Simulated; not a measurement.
This input for AlB2-type ThGe2 was spoiled on purpose:

```yaml
crystal:
  lattice:
    - [4.449778006002, 0.0, 0.0]
    - [-2.224889003001, 3.853620794399, 0.0]
    - [0.0, 0.0, 4.0320893037]
  atoms:
    - { symbol: Th, position: [0.0, 0.0, 0.0] }
    - { symbol: Ge, position: [0.3333333333333, 0.6666666666667, 0.5] }
    - { symbol: Ge, position: [0.6666666666667, 0.3333333333333, 0.5] }
basis:
  ecutwfc: 420
  ecutrho_ratio: 4
kpoints:
  mp_grid: { grid: [10, 10, 8] }
hamiltonian:
  xc: pbe
scf:
  occupations: { method: fixed }
  max_iter: 50
output:
  forces: true
  stress: true
```

Launched as:
```sh
dft run input.yaml --threads 2 --pin off --max-ram 3072MiB --backend cpu --events-out ev --progress --plain --runs-dir out
```

What the program printed:

```
SCF iter   1: F=—  HF=-21825.038794 eV  |F-HF|=—  |Δ(HF+E_count)|=         —  Δρ=3.62e-3  dr2=1.99e-2
SCF iter   2: F=—  HF=-21825.033042 eV  |F-HF|=—  |Δ(HF+E_count)|=   5.75e-3  Δρ=2.01e-3  dr2=5.28e-3
SCF iter   3: F=—  HF=-21825.031847 eV  |F-HF|=—  |Δ(HF+E_count)|=   1.20e-3  Δρ=6.16e-4  dr2=4.54e-4
SCF iter   4: F=—  HF=-21825.031648 eV  |F-HF|=—  |Δ(HF+E_count)|=   1.98e-4  Δρ=1.86e-4  dr2=1.71e-5
SCF iter   5: F=—  HF=-21825.031571 eV  |F-HF|=—  |Δ(HF+E_count)|=   7.71e-5  Δρ=4.01e-5  dr2=9.81e-7
SCF iter   6: F=-21825.031571 eV  HF=-21825.031571 eV  |F-HF|=6.60e-9  |Δ(HF+E_count)|=   2.65e-8  Δρ=1.35e-5  dr2=6.44e-8
```

```
SCF 1 converged in 6 iterations: F = -21825.031571 eV  dr2 = 6.44e-8
SCF converged after 6 iterations
Free energy (F): -21825.031571 eV
E sigma→0 (E₀):  -21825.031571 eV
Fermi energy:    14.222490 eV
--- Forces (eV/Å), atoms counted from 1 ---
  atom   1  Th     0.00000000     0.00000000     0.00000000
  atom   2  Ge     0.00000000     0.00000000     0.00000000
  atom   3  Ge     0.00000000     0.00000000     0.00000000
--- Stress (GPa, compression-positive) ---
       -0.009957       0.000000       0.000000
        0.000000      -0.009957       0.000000
        0.000000       0.000000       1.714937
  P = ⅓ Tr σ = 0.5650 GPa (5.650 kbar)
```

Task: What is wrong with it?

Result: Fixed occupations whatever the gap. Against the sound input: scf.occupations: {"method": "gaussian", "width": 0.05} → {"method": "fixed"} (the cap on iterations is only a precaution).

The run converged all the same; its warnings (band overlap at count, metallic iterate, unresolved pair at count) point to the fault. Its energy lies 48 meV/atom from the sound one. Cost: 6.6 s on 2 threads of Intel(R) Xeon(R) Platinum 8259CL CPU @ 2.50GHz (Skylake/Cascade Lake) (shared host), peak memory 0.47 GiB. The run before the change (PBE, 420 eV, 10×10×8 mesh) gave:

```tsv
run	P (GPa)	gap on the mesh (eV)	cell moment (μB)	largest force component (eV/Å)
sound	0.0	metal	–	0.000
spoiled	0.6	metal	–	0.000
```

This is a trial structure made by placing the elements on a prototype's sites, so it needn't be the stable form.
